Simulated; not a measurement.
Computed with DFT PBE, scalar-relativistic, plane waves, PAW. The final run on the 12-atom cell used 420 eV, a Γ-centred 6×6×6 mesh, 0.02 eV smearing and no spin polarisation.

The zero of energy is the elements' standard structures at the same level; no fitted shifts are applied.

Q: Suggest a trial structure for a trigonal narrow-gap semiconductor made of Hf, Se and Zr, with a gap near 0.5 eV, a formation energy near −1.35 eV/atom and about 29 Å³ per atom, in a cell of 12 atoms.

A: Hf₃ZrSe₈, space group P-3m1 (No. 164). Zr is surrounded by 6 Se at 2.70 Å and 6 Hf at 3.78 Å; around Hf lie 6 Se at 2.69 Å, 2 Zr at 3.78 Å and 4 Hf at 3.78 Å; around Se on a site of symmetry m lie 2 Hf at 2.69 Å and 1 Zr at 2.70 Å; Se on a site of symmetry 3m is surrounded by 3 Hf at 2.69 Å.

Space group P-3m1 (No. 164). a = 7.559 Å, b = 7.559 Å, c = 7.000 Å, α = 90.00°, β = 90.00°, γ = 120.00°
```
atom  site  symmetry       x       y       z
  Zr    1a      -3m.  0.0000  0.0000  0.0000
  Hf    3e     .2/m.  0.5000  0.5000  0.0000
  Se    6i       .m.  0.6645  0.8323  0.2255
  Se    2d       3m.  0.6667  0.3333  0.2249
```

* Volume per atom: 28.9 Å³
* Density: 6.0 g/cm³
* Energy over the elements: −1.346 eV/atom
* Gap on the 6×6×6 mesh of the 12-atom cell: 0.49 eV

The structure comes from a generated guess, relaxed at this level; another structure or a mixture of phases may lie lower. Other answers may fit too; this one was computed.

Weakly bound directions are ill-defined at this level, which has no dispersion term. These runs have no spin–orbit coupling, which can matter for Hf. Kohn–Sham gaps at this level usually fall short of measured ones. The reference form of Se is held partly by dispersion forces, which this level lacks. A later test with randomly moved atoms came back to the same energy, though modes that don't fit the test's cell weren't probed.

Wall-clock times with 12 atoms in the input, where recorded: PBE single point, 8.3 s; PBE cell relaxation, 78 s. They ran on 4 threads of Arm Neoverse V1. Launch command: `dft run input.yaml --threads 4 --pin off --max-ram 8192MiB --backend cpu --events-out ev --progress --plain --runs-dir out`. This isn't a like-for-like benchmark. The hosts were shared, so the times are rough. The program was a development build.
